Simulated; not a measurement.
## Calculated coordination and ¹⁷O quadrupole coupling for Nb2O5

Cell: an entry of the Crystallography Open Database (COD), its atoms then relaxed with PBE in this cell.

```cif
data_Nb2O5
_symmetry_space_group_name_H-M 'C2/c'
_symmetry_Int_Tables_number 15
_cell_length_a 12.7300
_cell_length_b 4.8800
_cell_length_c 5.5600
_cell_angle_alpha 90.000
_cell_angle_beta 105.050
_cell_angle_gamma 90.000
loop_
_atom_site_label
_atom_site_type_symbol
_atom_site_symmetry_multiplicity
_atom_site_Wyckoff_symbol
_atom_site_fract_x
_atom_site_fract_y
_atom_site_fract_z
Nb Nb 8 f 0.6396 0.2586 0.2479
O5 O 8 f 0.3922 0.9437 0.0334
O9 O 8 f 0.7943 0.0723 0.3718
O13 O 4 e 0.5000 0.4029 0.2500
```

One atom of each set is listed; the run and its k-mesh use a cell of 14 atoms with edges of 6.82, 6.82, 5.56 Å.

Level of theory: DFT, PBEsol, plane waves and PAW, scalar-relativistic, 420 eV cutoff, Γ-centred 5×5×5 k-points, Fermi–Dirac smearing 0.02 eV.

Q(¹⁷O) = -25.58 mb.

Problem. Rank these O sites by |C_Q|, smallest first.
A. O13: 2 Nb at 1.91 Å, angle 137°
B. O9: 3 Nb at 1.95–2.22 Å
C. O5: 2 Nb at 1.80–2.06 Å, angle 152°

Solution. C (0.745 MHz, η = 0.51), A (1.27 MHz, η = 0.81), B (2.01 MHz, η = 0.27).

Like point charges on the first shell alone (each adding as 1/d³) would give another order (O9 < O13 < O5): the covalent part of each bond and the atoms beyond the first shell count as well.

Without spin–orbit coupling (the program notes it for Nb) the gradients can shift by some per cent, and by up to a factor of two, as the program warns.

Cost: the run behind this (14 atoms in its input) took 6.8 s on 4 threads of Intel Xeon Platinum 8488C (Sapphire Rapids), with a peak memory of 0.89 GiB. Launch command: `dft run input.yaml --threads 4 --pin off --max-ram 8192MiB --backend cpu --events-out ev --progress --plain --runs-dir out`. The host was shared, and the program was a development build.
